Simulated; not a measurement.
Theory: DFT PBE, scalar-relativistic, plane waves, PAW. Settings: cutoff 420 eV, Γ-centred meshes spaced at most about 0.3 Å⁻¹, and about 0.25 Å⁻¹ or finer for metals (2π included), Gaussian smearing. No spin polarisation.

These are static total energies at zero pressure.

**Question.** Order these relaxed structures of Si₄B by energy, lowest first, with the energy over the lowest of them.
1. Space group Immm (No. 71), orthorhombic, a = 3.876 Å, b = 5.227 Å, c = 8.492 Å. Si is surrounded by 1 B at 2.01 Å and 3 Si at 2.38–2.41 Å; B has 4 Si at 2.01 Å.
2. Space group P6/mmm (No. 191), hexagonal, a = 4.923 Å, c = 3.929 Å. Si on a site of symmetry mmm is surrounded by 4 Si at 2.46 Å and 2 B at 2.46 Å; Si on a site of symmetry 6/mmm has 2 B at 1.96 Å; B has 2 Si at 1.96 Å and 6 Si at 2.46 Å.
3. Space group Pm-3m (No. 221), cubic, a = 4.126 Å. Si on a site of symmetry 4/mmm is surrounded by 2 B at 2.06 Å and 12 Si at 2.92 Å; Si on a site of symmetry m-3m is surrounded by 12 Si at 2.92 Å; around B lie 6 Si at 2.06 Å.

**Answer.** 1 (0 meV/atom), 3 (314 meV/atom), 2 (588 meV/atom). Counting Si atoms around B (those within 1.25 times the shortest such distance or 1.15 times the sum of covalent radii, 1.27 where that leaves under three; a plus sign parts nearer from farther groups): cell 1 has B 4; cell 3 has B 6; cell 2 has B 2+6. Cell 1 holds Si–Si nets (shortest 2.38 Å); cell 2 holds Si–Si nets (shortest 2.46 Å) (bonds between like non-metal atoms; other contacts aren't counted). All come from invented guesses. The lowest form computed isn't among them: it has Si and B ordered on diamond sites, space group I4_1/a (No. 88), 17.0 Å³/atom and lies 291 meV/atom below the best shown. Even the lowest of the cells shown lies +0.43 eV/atom against the elements.

Cells relaxed within their symmetry can be saddle points. Some structure types and database cells were kept out of the candidates from the start, so a known form may be missing.
